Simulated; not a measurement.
Computed with an electronic-structure code, DFT PBE, scalar-relativistic, plane waves, PAW. All cells share a 420 eV cutoff and Γ-centred k meshes spaced at most about 0.3 Å⁻¹ (about 0.25 or finer for metals, 2π included). No spin polarisation.

Each guess is relaxed in cell and atoms at zero pressure, on a coarse mesh first where it starts far from rest and then on a converged one. The steps can't lower the symmetry of the start, but it can rise. Energies are static (0 K, no zero-point motion).

Two unrelaxed guesses for ScIn3SbP:

A.

```xyz
6
Lattice="6.1468 0.0000 0.0000 -3.0734 5.3233 0.0000 0.0000 0.0000 4.6108" Properties=species:S:1:pos:R:3 pbc="T T T"
Sc    0.0000    0.0000    0.0000
In    3.0734    0.0054    2.3054
In    4.6054    2.6589    2.3054
In    1.5414    2.6589    2.3054
Sb    0.0000    3.5489    0.0000
P     3.0734    1.7744    0.0000
```

B.

```xyz
6
Lattice="5.6846 0.0000 0.0000 0.0000 5.6846 0.0000 0.0000 0.0000 4.6155" Properties=species:S:1:pos:R:3 pbc="T T T"
Sc    2.8423    2.8423    0.0000
In    0.0000    2.8423    2.3077
In    2.8423    0.0000    2.3077
In    2.8423    2.8423    2.3077
Sb    0.0000    0.0000    0.0000
P     0.0000    0.0000    2.3077
```

**Question.** Where do they end, and which end is lower?

**Answer.** A ends lower, by 138 meV/atom. A: P-6m2 at 25.1 Å³/atom → P-6m2 at 26.0 Å³/atom; B: P4/mmm at 24.9 Å³/atom → P4/mmm at 29.1 Å³/atom. Counting P or Sb atoms around In and Sc (for each partner element, those within 1.25 times its shortest distance or 1.15 times the sum of covalent radii, where it is the nearest in units of that sum or under 1.3; the shortest distance is added where it is long for a bond; a slash parts the counts of unlike sites), the end of A has Sc 6, In 4 and the end of B has Sc 4 from 3.9 Å, In 2/4 from 3.9 Å. End of A. Conventional cell: a = 5.719 Å, c = 5.509 Å. Sc is surrounded by 3 P at 3.30 Å and 3 Sb at 3.30 Å; In has 4 In at 2.83–2.89 Å, 2 P at 3.20 Å and 2 Sb at 3.22 Å; Sb is surrounded by 6 In at 3.22 Å, 3 P at 3.30 Å and 3 Sc at 3.30 Å; around P lie 6 In at 3.20 Å, 3 Sb at 3.30 Å and 3 Sc at 3.30 Å. End of B. Conventional cell: a = 5.487 Å, c = 5.792 Å. Sc is surrounded by 2 In at 2.90 Å; around In on a site of symmetry mmm lie 2 In at 2.74 Å and 2 P at 2.74 Å; Sb is surrounded by 2 P at 2.90 Å; P has 4 In at 2.74 Å and 2 Sb at 2.90 Å; 1 more site not described.

Ends held by symmetry can be saddle points. Neither end is the lowest form computed: that has space group P4/mmm (No. 123) and lies 181 meV/atom below the better end. Even the lowest of the cells shown lies +0.21 eV/atom against the elements. Spin–orbit coupling, which can matter for Sb, is left out. Some types were kept out of the candidates beforehand, so the set may lack a known form.
